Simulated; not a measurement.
A relaxed cell of SiSn2 is given with its symmetry left out. The cell was found from a structure generator's guess, not taken from experiment.

Theory: DFT PBE, scalar-relativistic, plane waves, PAW. Cutoff 420 eV, Γ-centred mesh, Gaussian smearing, no spin polarisation.

```cif
data_structure
_symmetry_space_group_name_H-M 'P 1'
_symmetry_Int_Tables_number 1
_cell_length_a 3.9358
_cell_length_b 3.9358
_cell_length_c 11.8971
_cell_angle_alpha 90.000
_cell_angle_beta 90.000
_cell_angle_gamma 120.000
_cell_volume 159.60
loop_
_atom_site_label
_atom_site_type_symbol
_atom_site_fract_x
_atom_site_fract_y
_atom_site_fract_z
_atom_site_occupancy
Si1 Si 0.33333 0.66667 0.75000 1
Si2 Si 0.66667 0.33333 0.25000 1
Sn1 Sn 0.33333 0.66667 0.11373 1
Sn2 Sn 0.33333 0.66667 0.38627 1
Sn3 Sn 0.66667 0.33333 0.61373 1
Sn4 Sn 0.66667 0.33333 0.88627 1
```

Formation energies are uncorrected and refer to the elements' standard structures at the same level. The references include grey tin.

Task: Find its symmetry and describe it.

Result: P6_3/mmc (No. 194), the 2H molybdenite type. Conventional cell: a = 3.936 Å, c = 11.897 Å. Si has 6 Sn at 2.79 Å; Sn is surrounded by 3 Si at 2.79 Å.

Task: What is its formation energy per atom?

Result: +0.24 eV/atom. It can't be a ground state, since the elements alone are lower.

Task: Is it a metal?

Result: Yes, bands cross the Fermi level on the 12×12×4 mesh.

The last run used a 12×12×4 mesh (in the run's order of axes) for its 6-atom cell and Gaussian smearing of 0.10 eV. No dispersion correction is applied, so the spacing and binding between layers, chains or molecules are poorly described. Symmetry constrained the relaxation, so the result can be a saddle point. Another cell of SiSn2 relaxed alike, in P-3m1, lies 122 meV/atom lower, so this cell isn't the stable form at this level.

Wall times with 6 atoms in the input, where recorded: PBE single point, 3.8 s; PBE cell relaxation (4 runs), 47 s to 6.7 min each. They ran on one thread of Intel Xeon at 2.7 GHz. Launch command: `dft run input.yaml --threads 1 --pin off --max-ram 2560MiB --backend cpu --events-out ev --progress --plain --runs-dir out`. Each time covers all that its run computed. The hosts were shared with other jobs. The program was a development build.
